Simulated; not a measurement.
Theory: DFT PBE, scalar-relativistic, plane waves, PAW. Settings: cutoff 420 eV, Γ-centred meshes spaced at most about 0.3 Å⁻¹, and about 0.25 Å⁻¹ or finer for metals (2π included), Gaussian smearing. No spin polarisation in the final relaxations.

These are static total energies at zero pressure.

Two relaxed structures of Al₂Cl:

A.

```
CELL_PARAMETERS angstrom
3.05789 0.00000 0.00000
0.00000 3.05789 0.00000
0.00000 0.00000 6.92489
ATOMIC_POSITIONS crystal
Al 0.50000 0.50000 0.29968
Al 0.50000 0.50000 0.70032
Cl 0.00000 0.00000 0.00000
```

B.

```
CELL_PARAMETERS angstrom
3.11647 0.00000 0.00000
-1.55824 2.69895 0.00000
0.00000 0.00000 6.59875
ATOMIC_POSITIONS crystal
Al 0.66667 0.33333 0.32586
Al 0.33333 0.66667 0.67414
Cl 0.00000 0.00000 0.00000
```

Task: Which is lower in energy, and by how much?

Result: B is lower, by 266 meV/atom. A has space group P4/mmm (No. 123), 21.6 Å³/atom and no gap on its mesh; B has the anti-cadmium iodide type, space group P-3m1 (No. 164), 18.5 Å³/atom and no gap. Counting Cl atoms around Al (those within 1.25 times the shortest such distance or 1.15 times the sum of covalent radii; the shortest distance is added where it is long for a bond), A has Al 4 from 3.0 Å and B has Al 3 from 2.8 Å. The denser one is the lower, and pressure would at first widen the difference. Both come from invented guesses.

In P4/mmm, P-3m1 an odd number of electrons in the primitive cell allows no gap without spin; a larger cell or a magnetic state could open one. Cells relaxed within their symmetry can be saddle points.

Timing: of two of the runs behind this (PBE cell relaxation; inputs of 3 atoms), the shorter needed 40 s of wall time and the longer 46 s, on one thread of Intel Xeon at 2.7 GHz. Launch command: `dft run input.yaml --threads 1 --pin off --max-ram 2560MiB --backend cpu --events-out ev --progress --plain --runs-dir out`. The hosts were shared, and the program was a development build.
